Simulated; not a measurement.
Computed with an electronic-structure code, DFT PBE, scalar-relativistic, plane waves, PAW. All cells share a 420 eV cutoff and Γ-centred k meshes spaced at most about 0.3 Å⁻¹ (about 0.25 or finer for metals, 2π included). No spin polarisation.

These are static total energies at zero pressure.

Two forms of ZrNb2N3 were relaxed alike.

A.

```cif
data_structure
_symmetry_space_group_name_H-M 'R-3m:H'
_symmetry_Int_Tables_number 166
_cell_length_a 3.0640
_cell_length_b 3.0640
_cell_length_c 24.7123
_cell_angle_alpha 90.000
_cell_angle_beta 90.000
_cell_angle_gamma 120.000
_cell_volume 200.91
loop_
_atom_site_label
_atom_site_type_symbol
_atom_site_symmetry_multiplicity
_atom_site_Wyckoff_symbol
_atom_site_fract_x
_atom_site_fract_y
_atom_site_fract_z
_atom_site_occupancy
Zr1 Zr 3 a 0.00000 0.00000 0.00000 1
Nb1 Nb 6 c 0.00000 0.00000 0.77709 1
N1 N 3 b 0.66667 0.33333 0.83333 1
N2 N 6 c 0.66667 0.33333 0.94230 1
```

B.

```cif
data_structure
_symmetry_space_group_name_H-M 'P-3m1'
_symmetry_Int_Tables_number 164
_cell_length_a 3.1698
_cell_length_b 3.1698
_cell_length_c 7.7297
_cell_angle_alpha 90.000
_cell_angle_beta 90.000
_cell_angle_gamma 120.000
_cell_volume 67.26
loop_
_atom_site_label
_atom_site_type_symbol
_atom_site_symmetry_multiplicity
_atom_site_Wyckoff_symbol
_atom_site_fract_x
_atom_site_fract_y
_atom_site_fract_z
_atom_site_occupancy
Zr1 Zr 1 a 0.00000 0.00000 0.00000 1
Nb1 Nb 2 d 0.66667 0.33333 0.33673 1
N1 N 1 b 0.00000 0.00000 0.50000 1
N2 N 2 d 0.66667 0.33333 0.82604 1
```

Problem. Which would you expect to be lower, and how large is the difference?

Solution. A is lower, by 47 meV/atom. A has space group R-3m (No. 166), 11.2 Å³/atom and no gap on its mesh; B has Zr and Nb ordered on rock salt sites, space group P-3m1 (No. 164), 11.2 Å³/atom and no gap. In A, Zr has 6 N at 2.27 Å, 6 Zr at 3.06 Å and 6 Nb at 3.25 Å; Nb has 6 N at 2.20–2.25 Å, 6 Nb at 3.06 Å and 3 Zr at 3.25 Å; around N on a site of symmetry -3m lie 6 Nb at 2.25 Å; 1 more site not described. In B, Zr is surrounded by 6 N at 2.27 Å, 6 Zr at 3.17 Å and 6 Nb at 3.18 Å; Nb is surrounded by 6 N at 2.22 Å, 9 Nb at 3.12–3.17 Å and 3 Zr at 3.18 Å; around N on a site of symmetry -3m lie 6 Nb at 2.22 Å; 1 more site not described. Both come from invented guesses.

Cells relaxed within their symmetry can be saddle points.
